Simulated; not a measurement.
## Competing defect configurations in rocksalt PbS, charge +2

Calculated with an electronic-structure code (density functional theory, PAW, plane waves); no spin–orbit coupling unless a column names it. Supercell S32Pb33, charge +2, a = 11.800 Å, b = 11.800 Å, c = 11.800 Å, α = 90.00°, β = 90.00°, γ = 90.00°, the single k point (¼, ¼, ¼) without its symmetry partners. All starts hold the same atoms, so total energies compare directly. Each was relaxed with PBEsol in a fixed cell; other functionals are single points on PBEsol atoms.

Starts (places in fractions of the cell):
- start 1: Pb started in the widest void at (0.375, 0.375, 0.375)
- start 2: an added Pb started as a split pair with a Pb atom at (0.500, 0.500, 0.500)

Question: Which start is likely to end lowest, and by about how much?

Answer: All starts ended in one structure, by their energies and neighbours.

```
  start  PBEsol energy above the lowest (eV)  HSE06 energy above the lowest (eV)  moment (μB; PBEsol, HSE06)    nearest atoms at the end (Å)
start 1                                 0.00                                0.00                 0 (no spin)  S 2.77, S 2.77, S 2.78, S 2.80
start 2                                 0.00                                0.00                 0 (no spin)  S 2.77, S 2.77, S 2.78, S 2.81
```

In start 2 an atom moved over 1.2 Å, so the end is another structure than the start's name says.

Nearest atoms count from the first placed atom, else from the first vacant site. Each end is a point of small forces, not tested as a minimum, and a lower structure may exist that no start reached.

Wall times with 65 atoms in the input: PBEsol relaxation (2 runs), 5.5 to 37 s each; HSE06 single point (2 runs), 31 to 75 s each. They ran on one NVIDIA GB200 or H100 GPU, with 4 to 8 threads of AMD EPYC 7R13 or Arm Neoverse V2. Launch command of the longest: `dft run in.yaml --threads 4 --pin off --max-ram 61750MiB --runs-dir r --events-out ev --progress --plain --backend cuda --devices 0, --max-vram 37GiB`. This isn't a like-for-like benchmark. The hosts were shared with other jobs. The program was a development build.
